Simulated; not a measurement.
Level of theory: DFT PBE, scalar-relativistic, plane waves, PAW. Settings: cutoff 420 eV, Γ-centred meshes spaced at most about 0.3 Å⁻¹, and about 0.25 Å⁻¹ or finer for metals (2π included), Gaussian smearing. No spin polarisation.

Each guess is relaxed in cell and atoms at zero pressure, on a coarse mesh first where it starts far from rest and then on a converged one. The steps can't lower the symmetry of the start, but it can rise. Energies are static (0 K, no zero-point motion).

Two unrelaxed guesses for As3Se2:

A.

```xyz
5
Lattice="4.4291 0.0000 0.0000 -2.2146 3.8357 0.0000 0.0000 0.0000 6.9001" Properties=species:S:1:pos:R:3 pbc="T T T"
As    2.2146    1.2786    2.4457
As    0.0000    2.5572    4.4544
As    0.0000    0.0000    0.0000
Se    2.2146    1.2786    5.1941
Se    0.0000    2.5572    1.7060
```

B.

```xyz
5
Lattice="4.3899 0.0000 0.0000 -2.1949 3.8017 0.0000 0.0000 0.0000 6.8563" Properties=species:S:1:pos:R:3 pbc="T T T"
As    0.5487    0.9504    0.0000
As    3.2924    0.0000    0.0000
As   -1.6462    2.8513    0.0000
Se    0.0000    2.5345    1.7141
Se    2.1950    1.2672    5.1423
```

Question: Do they relax into the same structure? If not, which is lower?

Answer: No. B ends lower, by 52 meV/atom. A: P-3m1 at 23.4 Å³/atom → P-3m1 at 24.4 Å³/atom; B: P321 at 22.9 Å³/atom → P321 at 29.7 Å³/atom. Counting Se atoms around As (those within 1.25 times the shortest such distance or 1.15 times the sum of covalent radii; a plus sign parts nearer from farther groups; the shortest distance is added where it is long for a bond; a slash parts the counts of unlike sites), the end of A has As 1+3/6 from 3.1 Å and the end of B has As 2. End of A. Conventional cell: a = 4.961 Å, c = 5.724 Å. As on a site of symmetry 3m has 1 Se at 2.46 Å, 3 Se at 2.86 Å and 3 As at 3.12 Å; around As on a site of symmetry -3m lie 6 Se at 3.11 Å and 6 As at 3.12 Å; Se is surrounded by 1 As at 2.46 Å, 3 As at 2.86 Å, 3 As at 3.11 Å and 1 As at 3.26 Å. End of B. Conventional cell: a = 5.336 Å, c = 6.020 Å. As is surrounded by 4 As at 2.68 Å and 2 Se at 2.70 Å; Se has 3 As at 2.70 Å.

Ends held by symmetry can be saddle points. Neither end is the lowest form computed: that has space group C2/m (No. 12) and lies 0.37 eV/atom below the better end. Even the lowest of the cells shown lies +0.32 eV/atom against the elements. No dispersion correction is applied, so the spacing and binding between layers, chains or molecules are poorly described (P321, P-3m1), and this can change margins and order among such cells. In P321, P-3m1 an odd number of electrons in the primitive cell allows no gap without spin; a larger cell or a magnetic state could open one. Some structure types and database cells were kept out of the candidates from the start, so a known form may be missing.
